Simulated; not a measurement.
All numbers below come from DFT PBE, scalar-relativistic, plane waves, PAW. Settings: cutoff 420 eV, Γ-centred meshes spaced at most about 0.3 Å⁻¹ (2π included), Gaussian smearing. No spin polarisation.

All energies are static (0 K, no zero-point motion).

Compare these two cells of ScAlN2, each relaxed at this level.

A.

Space group P4/mmm (No. 123). a = 3.059 Å, b = 3.059 Å, c = 4.346 Å, α = 90.00°, β = 90.00°, γ = 90.00°
```json
{"atom": "Sc", "site": "1a", "symmetry": "4/mmm", "x": "0.0000", "y": "0.0000", "z": "0.0000"}
{"atom": "Al", "site": "1d", "symmetry": "4/mmm", "x": "0.5000", "y": "0.5000", "z": "0.5000"}
{"atom": "N", "site": "1b", "symmetry": "4/mmm", "x": "0.0000", "y": "0.0000", "z": "0.5000"}
{"atom": "N", "site": "1c", "symmetry": "4/mmm", "x": "0.5000", "y": "0.5000", "z": "0.0000"}
```

B.

Space group P-4m2 (No. 115). a = 3.278 Å, b = 3.278 Å, c = 4.680 Å, α = 90.00°, β = 90.00°, γ = 90.00°
```csv
atom,site,symmetry,x,y,z
Sc,1a,-4m2,0.0000,0.0000,0.0000
Al,1c,-4m2,0.5000,0.5000,0.5000
N,2g,2mm.,0.5000,0.0000,0.2755
```

Question: Which would you expect to be lower, and how large is the difference?

Answer: B is lower, by 6 meV/atom. A has Sc and Al ordered on rock salt sites, space group P4/mmm (No. 123), 10.2 Å³/atom and a gap of 0.75 eV on its mesh; B has Sc and Al ordered on zinc blende sites, space group P-4m2 (No. 115), 12.6 Å³/atom and a gap of 2.18 eV. Counting N atoms around Al and Sc (those within 1.25 times the shortest such distance or 1.15 times the sum of covalent radii, 1.27 where that leaves under three), A has Sc 6, Al 6 and B has Sc 4, Al 4. The lower one is the more open, so pressure narrows the difference. In A, Sc has 6 N at 2.16–2.17 Å, 4 Sc at 3.06 Å and 8 Al at 3.07 Å; Al is surrounded by 6 N at 2.16–2.17 Å, 4 Al at 3.06 Å and 8 Sc at 3.07 Å; N on its first site is surrounded by 4 Al at 2.16 Å and 2 Sc at 2.17 Å; 1 more site not described. In B, Sc has 4 N at 2.09 Å; around Al lie 4 N at 1.95 Å; around N lie 2 Al at 1.95 Å and 2 Sc at 2.09 Å. Both come from invented guesses. The lowest form computed isn't among them: it has Sc and Al ordered on rock salt sites, space group R-3m (No. 166), 10.0 Å³/atom and lies 94 meV/atom below the best shown.

Kohn–Sham gaps at this level usually fall short of measured ones. Cells relaxed within their symmetry can be saddle points. Some types were kept out of the candidates beforehand, so the set may lack a known form.
